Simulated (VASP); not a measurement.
# MgSe (P6_3mc) in VASP: further runs, part 2 of 2

VASP 6.6.1.

## Step 3: Equation of state, PBE, 26.09 Å³/atom (volume scaled by 0.97)

Contents of INCAR:

```
PREC = Accurate
ENCUT = 520
EDIFF = 1E-6
ISMEAR = 0
SIGMA = 0.03
LREAL = False
LASPH = True
NELM = 100
ALGO = Normal
ISIF = 4
LWAVE = False
LCHARG = False
GGA = PE
IBRION = 2
NSW = 30
EDIFFG = -0.02
KPAR = 4
```

Contents of KPOINTS:

```
regular mesh
0
Gamma
  8 8 4
```

Contents of POSCAR:

```
MgSe
1.0
    4.2103621533      0.0000000000      0.0000000000
   -2.1051810767      3.6462804863      0.0000000000
    0.0000000000      0.0000000000      6.7984730345
Mg Se
2 2
Direct
    0.6666670000      0.3333330000      0.4983160000
    0.3333330000      0.6666670000      0.9983160000
    0.6666670000      0.3333330000      0.8768460000
    0.3333330000      0.6666670000      0.3768460000
```

Potentials or basis: VASP PAW PBE potentials, release 64 (Mg, Se).

Run with:

```bash
cat potpaw_PBE.64/Mg/POTCAR potpaw_PBE.64/Se/POTCAR > POTCAR
mpirun -np 4 vasp_std > vasp.out
```

It took 6.9 s on 4 MPI ranks of Intel Xeon 6975P-C (Granite Rapids), shared host; peak memory 0.23 GiB.

It converged, with:

```
Free energy            : -15.0458 eV
Pressure               : 1.5 GPa
Largest force          : 0.006 eV/Å
Band gap on the k mesh : 2.69 eV, direct
```

## Step 4: Equation of state, PBE, 27.71 Å³/atom (volume scaled by 1.03)

INCAR is that of step 3.

KPOINTS is that of step 3.

Contents of POSCAR:

```
MgSe
1.0
    4.2954428974      0.0000000000      0.0000000000
   -2.1477214487      3.7199625700      0.0000000000
    0.0000000000      0.0000000000      6.9358529374
Mg Se
2 2
Direct
    0.6666670000      0.3333330000      0.4983160000
    0.3333330000      0.6666670000      0.9983160000
    0.6666670000      0.3333330000      0.8768460000
    0.3333330000      0.6666670000      0.3768460000
```

Run with:

```bash
cat potpaw_PBE.64/Mg/POTCAR potpaw_PBE.64/Se/POTCAR > POTCAR
mpirun -np 4 vasp_std > vasp.out
```

It took 7.9 s on 4 MPI ranks of Intel Xeon 6975P-C (Granite Rapids), shared host; peak memory 0.24 GiB.

The run converged. Its results:

```
Free energy            : -15.0474 eV
Pressure               : -1.3 GPa
Band gap on the k mesh : 2.43 eV, direct
```

## Step 5: Equation of state, PBE, 25.29 Å³/atom (volume scaled by 0.94)

INCAR is that of step 4.

KPOINTS is that of step 4.

Contents of POSCAR:

```
MgSe
1.0
    4.1665010246      0.0000000000      0.0000000000
   -2.0832505123      3.6082956356      0.0000000000
    0.0000000000      0.0000000000      6.7276504567
Mg Se
2 2
Direct
    0.6666670000      0.3333330000      0.4983160000
    0.3333330000      0.6666670000      0.9983160000
    0.6666670000      0.3333330000      0.8768460000
    0.3333330000      0.6666670000      0.3768460000
```

Run with:

```bash
cat potpaw_PBE.64/Mg/POTCAR potpaw_PBE.64/Se/POTCAR > POTCAR
mpirun -np 4 vasp_std > vasp.out
```

Wall time 6.4 s (4 MPI ranks of Intel Xeon 6975P-C (Granite Rapids), shared host); peak memory 0.23 GiB.

The run converged. Its results:

| Property | Result |
| --- | --- |
| Free energy | -14.9992 eV |
| Pressure | 3.2 GPa |
| Largest force | 0.010 eV/Å |
| Band gap on the k mesh | 2.83 eV, direct |

## Step 6: Equation of state, PBE, 28.51 Å³/atom (volume scaled by 1.06)

INCAR is that of step 5.

KPOINTS is that of step 5.

Contents of POSCAR:

```
MgSe
1.0
    4.3367477668      0.0000000000      0.0000000000
   -2.1683738834      3.7557336353      0.0000000000
    0.0000000000      0.0000000000      7.0025479225
Mg Se
2 2
Direct
    0.6666670000      0.3333330000      0.4983160000
    0.3333330000      0.6666670000      0.9983160000
    0.6666670000      0.3333330000      0.8768460000
    0.3333330000      0.6666670000      0.3768460000
```

Potentials or basis: VASP PAW PBE potentials, release 64 (Mg, Se).

Run with:

```bash
cat potpaw_PBE.64/Mg/POTCAR potpaw_PBE.64/Se/POTCAR > POTCAR
mpirun -np 4 vasp_std > vasp.out
```

It took 7.7 s on 4 MPI ranks of Intel Xeon 6975P-C (Granite Rapids), shared host; peak memory 0.24 GiB.

The run converged. Its results:

| Property | Result |
| --- | --- |
| Free energy | -15.0109 eV |
| Pressure | -2.3 GPa |
| Band gap on the k mesh | 2.32 eV, direct |

## Step 7: Equation of state, PBE, 24.48 Å³/atom (volume scaled by 0.91)

INCAR is that of step 6.

KPOINTS is that of step 6.

Contents of POSCAR:

```
MgSe
1.0
    4.1216964659      0.0000000000      0.0000000000
   -2.0608482329      3.5694937506      0.0000000000
    0.0000000000      0.0000000000      6.6553045223
Mg Se
2 2
Direct
    0.6666670000      0.3333330000      0.4983160000
    0.3333330000      0.6666670000      0.9983160000
    0.6666670000      0.3333330000      0.8768460000
    0.3333330000      0.6666670000      0.3768460000
```

Run with:

```bash
cat potpaw_PBE.64/Mg/POTCAR potpaw_PBE.64/Se/POTCAR > POTCAR
mpirun -np 4 vasp_std > vasp.out
```

Wall time 6.3 s (4 MPI ranks of Intel Xeon 6975P-C (Granite Rapids), shared host); peak memory 0.22 GiB.

It converged, with:

* Free energy: -14.9152 eV
* Pressure: 5.2 GPa
* Largest force: 0.014 eV/Å
* Band gap on the k mesh: 2.98 eV, direct

## Step 8: Equation of state, PBE, 29.32 Å³/atom (volume scaled by 1.09)

INCAR is that of step 7.

KPOINTS is that of step 7.

Contents of POSCAR:

```
MgSe
1.0
    4.3772804691      0.0000000000      0.0000000000
   -2.1886402345      3.7908359842      0.0000000000
    0.0000000000      0.0000000000      7.0679960890
Mg Se
2 2
Direct
    0.6666670000      0.3333330000      0.4983160000
    0.3333330000      0.6666670000      0.9983160000
    0.6666670000      0.3333330000      0.8768460000
    0.3333330000      0.6666670000      0.3768460000
```

Run with:

```bash
cat potpaw_PBE.64/Mg/POTCAR potpaw_PBE.64/Se/POTCAR > POTCAR
mpirun -np 4 vasp_std > vasp.out
```

Wall time 9.5 s (4 MPI ranks of Intel Xeon 6975P-C (Granite Rapids), shared host); peak memory 0.25 GiB.

The run converged. Its results:

- Free energy: -14.9543 eV
- Pressure: -3.3 GPa
- Largest force: 0.003 eV/Å
- Band gap on the k mesh: 2.20 eV, direct
